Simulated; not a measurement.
Theory: DFT PBE, scalar-relativistic, plane waves, PAW. Settings: cutoff 420 eV, Γ-centred meshes spaced at most about 0.3 Å⁻¹, and about 0.25 Å⁻¹ or finer for metals (2π included), Gaussian smearing. No spin polarisation in the final relaxations.

These are static total energies at zero pressure.

Compare these two cells of Sb, each relaxed at this level.

A.

```
CELL_PARAMETERS angstrom
12.72868 0.00000 0.00000
0.00000 4.35278 0.00000
0.00000 0.00000 4.59602
ATOMIC_POSITIONS crystal
Sb 0.12816 0.25000 0.32217
Sb 0.37184 0.75000 0.82217
Sb 0.62816 0.25000 0.17783
Sb 0.87184 0.75000 0.67783
Sb 0.13849 0.75000 0.75276
Sb 0.36151 0.25000 0.25276
Sb 0.63849 0.75000 0.74724
Sb 0.86151 0.25000 0.24724
```

B.

```
CELL_PARAMETERS angstrom
3.10884 0.00000 0.00000
0.00000 3.10884 0.00000
0.00000 0.00000 3.10884
ATOMIC_POSITIONS crystal
Sb 0.50000 0.50000 0.50000
```

Question: Which is lower in energy, and by how much?

Answer: They are level within the accuracy (6 meV/atom apart, with A the lower in these runs). A has space group Pnma (No. 62), 31.8 Å³/atom and no gap on its mesh; B has the simple cubic type, space group Pm-3m (No. 221), 30.0 Å³/atom and no gap. Counting all near atoms (those within 1.25 times the shortest such distance or 1.15 times the sum of covalent radii; a plus sign parts nearer from farther groups), A has Sb 3+3 and B has Sb 6. In A, around Sb on its first site lie 3 Sb at 2.94–2.99 Å and 3 Sb at 3.41 Å; Sb on its second site has 3 Sb at 2.94–2.99 Å and 3 Sb at 3.41 Å. In B, Sb is surrounded by 6 Sb at 3.11 Å. Both come from invented guesses. The part of the Crystallography Open Database at hand lists Sb in space groups No. 139, 166, 194, 221, 225 and others; sharing a group (Pm-3m) doesn't make a cell the listed structure.

The k mesh leaves some 4 meV/atom of noise in the energy of each metallic cell. Spin–orbit coupling, which can matter for Sb, is left out. The zero gap of Pnma may come from the functional, which often closes small gaps, or the cell may be a true semimetal. Cells relaxed within their symmetry can be saddle points.

Run times: of two of the runs behind this (PBE cell relaxation; inputs of 4 to 8 atoms), the shorter took 4.6 min of wall time and the longer 13 min, on one thread of Arm Neoverse V1. Launch command: `dft run input.yaml --threads 1 --pin off --max-ram 2560MiB --backend cpu --events-out ev --progress --plain --runs-dir out`. The hosts were shared with other jobs. The program was a development build.
